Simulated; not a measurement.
Level of theory: DFT, PBEsol, scalar-relativistic, no spin polarisation; plane waves to 420 eV with PAW datasets, Γ-centred 10×10×10 mesh, 0.05 eV Gaussian smearing. The datasets are the program's generated set soft_2.

A compound XP has these computed properties.

| Property | Result |
| --- | --- |
| Space group | P-6m2 (No. 187) |
| Conventional cell | a = 3.541 Å, b = 3.541 Å, c = 3.387 Å, α = 90.00°, β = 90.00°, γ = 120.00° |
| Volume | 18.39 Å³/atom |
| Band gap | zero (metallic) |
| Density of states at the Fermi level | 1.4 states/(eV·atom) |
| Formation energy from the elements (0 K, uncorrected) | -1.26 eV/atom |
| Bulk modulus (Birch–Murnaghan) | 136 GPa |
| Pressure derivative B0′ | 4.0 |

Sites: X on 1a, P on 1f.

Task: Which element is X?
A. Zr
B. Nb
C. Sr
D. Y

Result: A. X is Zr, so the compound is ZrP.

This is a trial structure; measured cells of the compound in the Crystallography Open Database are in space group Fm-3m (rock salt).

The cell is a metal with an odd number of electrons, and spin polarisation wasn't tried.

Wall-clock times with 2 atoms in the input, where recorded: PBEsol fixed-volume relaxation (4 runs), 8.9 to 9.7 s each; PBEsol single point, 9.6 s. They ran on 4 threads (processor not recorded). Each time covers all that its run computed. The program was a development build.
